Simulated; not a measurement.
## A substitution in HfOs

All numbers are results of PBE, scalar-relativistic (spin polarisation where moments were expected) in a plane-wave PAW code at 420 eV, Gaussian smearing of 0.05 eV, not measurements.

HfOs was relaxed to zero pressure in the CsCl-type structure.

It takes space group Pm-3m (No. 221, cubic). The conventional cell has a = 3.260 Å, b = 3.260 Å, c = 3.260 Å, α = 90.00°, β = 90.00°, γ = 90.00°. Hf (site symmetry m-3m) has 8 Os at 2.82 Å as nearest neighbours. Os (site symmetry m-3m) is surrounded by 8 Hf at 2.82 Å. Neighbours are those within 15 % of a site's shortest distance, so a longer bond may be listed from one end only.

Results for HfOs: a (Å) 3.260, V (Å³/atom) 17.32, shortest unlike bond (Å) 2.82, gap (eV) metal, B0 (GPa) 216, E_f (eV/atom) -0.66.

**Question.** All Os is replaced by Ru and the cell relaxed again in the same space group. What comes out?

**Answer.** HfRu: a (Å) 3.247, V (Å³/atom) 17.11, shortest unlike bond (Å) 2.81, gap (eV) metal, B0 (GPa) 195, E_f (eV/atom) -0.77.

The volume changes by −1.2 %, or −0.4 % in mean length, and the shortest unlike bond by -0.01 Å. The bulk modulus goes from 216.1 to 194.8 GPa. The formation energy moves by -0.11 eV/atom, so HfRu is the more strongly bound against its own elements. Os has 32 electrons more than Ru, yet its cell differs by only +1.2 % in volume: the lanthanide contraction and relativistic effects offset the extra shell.

The heavy elements are treated without spin–orbit coupling. E_f is the formation energy from the elements run alike, at 0 K, without zero-point energy; it is good to about 0.01 eV/atom as a calculation.

All runs used the PAW datasets of the set soft_2.

Time and hardware: 16 of the runs behind this (PBE single point; inputs of 2 atoms) took 1.5 to 12 s of wall time each (median 1.9 s), on 2 threads of Arm Neoverse V1 (where recorded). Launch command of the longest: `dft run input.yaml --threads 2 --pin off --max-ram 2662MiB --backend cpu --events-out ev --progress --plain --runs-dir out`. Some hosts were shared, so the times are rough. The program was a development build.
